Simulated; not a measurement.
Input

```yaml
crystal:
  lattice:
    - [0.0, 1.9705765473, 1.9705765473]
    - [1.9705765473, 0.0, 1.9705765473]
    - [1.9705765473, 1.9705765473, 0.0]
  atoms:
    - { symbol: Pt, position: [0.0, 0.0, 0.0] }
hamiltonian:
  xc: r2scan
  pseudopotentials:
    kind: paw
    paw:
      Pt: "pseudopotentials/Pt.paw"
basis:
  ecutwfc: 500
  fft_grid_basis: typed
kpoints:
  mp_grid: { grid: [14, 14, 14], shift: [0, 0, 0] }
magnetization:
  spin_polarized: false
scf:
  occupations: { method: cold, width: 0.03 }
  lower_state_search: "off"
output:
  stress: true
```

Terminal output

```
Engine: dft, aarch64-unknown-linux-gnu
Pseudopotentials: kind: paw
Pseudopotential: Pt, paw, valence charge 18, recommended cutoff 500 eV (meta_gga) 
Functional definition: r2SCAN
  parameter k0 = 0.174
  parameter k1 = 0.065
  parameter a1 = 4.9479
  exchange = r2scan_x(k0 = k0, k1 = k1, a1 = a1)
  correlation = r2scan_c
Crystal: 1 atoms, lattice volume = 15.304 Å³
Basis set: ecut = 500 eV, 387 PW (Γ), exchange–correlation on 96×96×96 points (64 copies of the dense FFT grid, shifted against one another)
Bands: 13, of which v1, the nominal top of the filled ones, is band 9 counted from 1 (8 counted from 0)
Symmetry: 48 space group operations
Space group: Fm-3m (ITA 225), of the structure as read, at distance tolerance 2.5e-5 Å
k-points: 104 of 2744
Non-local potential: Pt, projectors of the file, l = 0: 3, l = 1: 2, l = 2: 2, l = 3: 1
PAW form: soft (Blöchl's): semilocal exchange-correlation on the pseudo side does not see the compensation charge
PAW frozen core: Pt, regenerated for the run's functional (the file was generated under x = pbe(κ = 0.804, μ = 0.2195149727645171), c = pbe(β = 0.06672455060314922))
PAW one-centre angular grid: Pt, 590 points (default); XC on 160 Gauss nodes
Initial density: superposition of atomic densities (neutral atoms: chi_scale 0, normalization atom), corrected by the library's trained network
Initial wavefunctions: pseudopotential atomic-orbital guess
Functional: x = r2scan, c = r2scan; τ floored in thin density (d = 2e-4 eV/Å³)
SCF iter   1: F=—  HF=-12536.789288 eV  |F-HF|=—  |Δ(HF+E_count)|=         —  Δρ=1.37e-2  dr2=2.09e-2  dr2_τ=1.14e-2  ethr=1.77e-3  ⟨swp⟩=5.3  Hψ=7381  notcnv=0
SCF iter   2: F=—  HF=-12536.794298 eV  |F-HF|=—  |Δ(HF+E_count)|=   5.01e-3  S|Δr|=    0.00e0  Δρ=6.71e-3  dr2=4.10e-3  dr2_τ=6.16e-4  ethr=1.16e-4  ⟨swp⟩=2.0  Hψ=2598  notcnv=0  defer=20
SCF iter   3: F=—  HF=-12536.794729 eV  |F-HF|=—  |Δ(HF+E_count)|=   4.30e-4  S|Δr|=    0.00e0  Δρ=1.17e-3  dr2=1.24e-4  dr2_τ=8.22e-6  ethr=2.28e-5  ⟨swp⟩=2.0  Hψ=2149  notcnv=0  defer=20
SCF iter   4: F=—  HF=-12536.794776 eV  |F-HF|=—  |Δ(HF+E_count)|=   4.73e-5  S|Δr|=    0.00e0  Δρ=2.03e-4  dr2=4.90e-6  dr2_τ=6.21e-7  ethr=6.92e-7  ⟨swp⟩=2.0  Hψ=1840  notcnv=0  defer=20
SCF iter   5: F=—  HF=-12536.794783 eV  |F-HF|=—  |Δ(HF+E_count)|=   6.69e-6  S|Δr|=    0.00e0  Δρ=3.46e-5  dr2=8.58e-8  dr2_τ=1.50e-8  ethr=5.56e-10  ⟨swp⟩=3.0  Hψ=5783  notcnv=0
SCF iter   6: F=-12536.794783 eV  HF=-12536.794783 eV  |F-HF|=1.17e-8  |Δ(HF+E_count)|=   7.89e-8  S|Δr|=    0.00e0  Δρ=1.66e-5  dr2=2.08e-8  dr2_τ=1.84e-9  ethr=4.77e-10  ⟨swp⟩=2.9  Hψ=4450  notcnv=0
SCF 1 converged in 6 iterations: F = -12536.794783 eV  dr2 = 2.08e-8
SCF converged after 6 iterations
Stability not checked: this state was not tested for a lower state beside it, because cold or Methfessel-Paxton smearing, or corrected tetrahedra, fill the levels in a way that the test cannot read (fill_not_monotonic; see scf.lower_state_search)
Free energy (F): -12536.794783 eV
Harris-Foulkes:  -12536.794783 eV  (|F-HF|=1.17e-8)
Internal energy: -12536.794430 eV  (E = F + TS)
E sigma→0 (E₀):  -12536.794665 eV
Entropy (-TS):   -0.000353 eV (-0.353 meV/atom)
Fermi energy:    22.651889 eV
--- Per-component energies (eV) ---
  E_band       = -153.997725
  E_kinetic    = 637.836717
  E_local      = -1485.071034  (includes V_loc(G=0)·N_el)
  E_nonlocal   = 202.009123
  E_hartree    = 552.458466
  E_xc         = -250.187312
  E_vxc        = -337.631246  (∫ρ·V_xc dr)
  E_paw        = -9479.859373  (= ΣΔE_a)
  E_vpaw       = -297.629853  (= ΣTr[D̂ρ^β])
  E_aug_tail   = 0.000152  (compensation charges beyond the density's cutoff)
  E_vtau       = 21.566851  (kinetic-family band-sum trace: ∫τ·v_τ [+ j·A + Jᵃ·Aᵃ] dr)
  E_ewald      = -2713.749674
  E_core_change = -0.231494  (= ΣΔE_core)
  E_smearing   = -0.000353  (= −TS)
  E_closure    = 0.000000  (closes the sum)
  Σ components = -12536.794783   (vs F -12536.794783, Δ=0.00e0)
--- Stress (GPa, compression-positive) ---
       -0.464464       0.000000      -0.000000
        0.000000      -0.464464       0.000000
        0.000000      -0.000000      -0.464464
  P = ⅓ Tr σ = -0.4645 GPa (-4.645 kbar)
```

Launched by

```sh
dft run input.yaml --threads 2 --pin off --max-ram 5120MiB --backend cpu --events-out ev --progress --plain --runs-dir out
```

On 2 threads of Arm Neoverse V2 (shared host) this took about 1.5 s of wall time and 2.8 s of CPU time, with 0.33 GiB at the peak.
